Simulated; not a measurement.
The calculation used DFT PBE, scalar-relativistic, plane waves, PAW. Settings: cutoff 420 eV, Γ-centred meshes spaced at most about 0.3 Å⁻¹, and about 0.25 Å⁻¹ or finer for metals (2π included), Gaussian smearing. No spin polarisation.

These are static total energies at zero pressure.

Compare these two cells of Sc5Mo, each relaxed at this level.

A.

```yaml
crystal:
  lattice:
    - [5.55840, 0.00000, 0.00000]
    - [-2.77920, 4.81372, 0.00000]
    - [0.00000, 0.00000, 4.94672]
  atoms:
    - { symbol: Sc, position: [0.00000, 0.68682, 0.00000] }
    - { symbol: Sc, position: [0.68682, 0.00000, 0.00000] }
    - { symbol: Sc, position: [0.31318, 0.31318, 0.00000] }
    - { symbol: Sc, position: [0.66667, 0.33333, 0.50000] }
    - { symbol: Sc, position: [0.33333, 0.66667, 0.50000] }
    - { symbol: Mo, position: [0.00000, 0.00000, 0.50000] }
```

B.

```yaml
crystal:
  lattice:
    - [3.23740, 0.00000, 0.00000]
    - [0.00000, 3.23740, 0.00000]
    - [0.00000, 0.00000, 26.19569]
  atoms:
    - { symbol: Sc, position: [0.00000, 0.50000, 0.09453] }
    - { symbol: Sc, position: [0.50000, 0.00000, 0.19008] }
    - { symbol: Sc, position: [0.50000, 0.00000, 0.90547] }
    - { symbol: Sc, position: [0.00000, 0.50000, 0.80992] }
    - { symbol: Sc, position: [0.50000, 0.00000, 0.72295] }
    - { symbol: Sc, position: [0.00000, 0.50000, 0.63367] }
    - { symbol: Sc, position: [0.50000, 0.00000, 0.54445] }
    - { symbol: Sc, position: [0.00000, 0.50000, 0.27705] }
    - { symbol: Sc, position: [0.50000, 0.00000, 0.36633] }
    - { symbol: Sc, position: [0.00000, 0.50000, 0.45555] }
    - { symbol: Mo, position: [0.50000, 0.00000, 0.02648] }
    - { symbol: Mo, position: [0.00000, 0.50000, 0.97352] }
```

**Question.** Which would you expect to be lower, and how large is the difference?

**Answer.** B is lower, by 56 meV/atom. A has Sc and Mo ordered on hcp sites, space group P-62m (No. 189), 22.1 Å³/atom and no gap on its mesh; B has space group P4/nmm (No. 129), 22.9 Å³/atom and no gap. Counting all near atoms (those within 1.25 times the shortest distance at each site; a slash parts the counts of unlike sites), A has Sc 12, Mo 12 and B has Sc 12/13, Mo 13. The lower one is the more open, so pressure narrows the difference. Even the lower one lies +0.04 eV/atom against the reference forms of the elements (uncorrected), so neither is stable at this level. In A, around Sc on a site of symmetry m2m lie 6 Sc at 3.02–3.13 Å, 2 Mo at 3.02 Å and 4 Sc at 3.31 Å; Sc on a site of symmetry -6 has 9 Sc at 3.13–3.21 Å and 3 Mo at 3.21 Å; Mo has 6 Sc at 3.02 Å and 6 Sc at 3.21 Å. In B, around Sc on its first site lie 4 Mo at 2.90 Å, 1 Mo at 3.17 Å and 8 Sc at 3.24–3.39 Å; around Sc on its second site lie 12 Sc at 3.23–3.39 Å; Mo is surrounded by 4 Mo at 2.68 Å, 4 Sc at 2.90 Å, 1 Sc at 3.17 Å and 4 Mo at 3.24 Å; 3 more sites not described. Both come from invented guesses.

Cells relaxed within their symmetry can be saddle points.
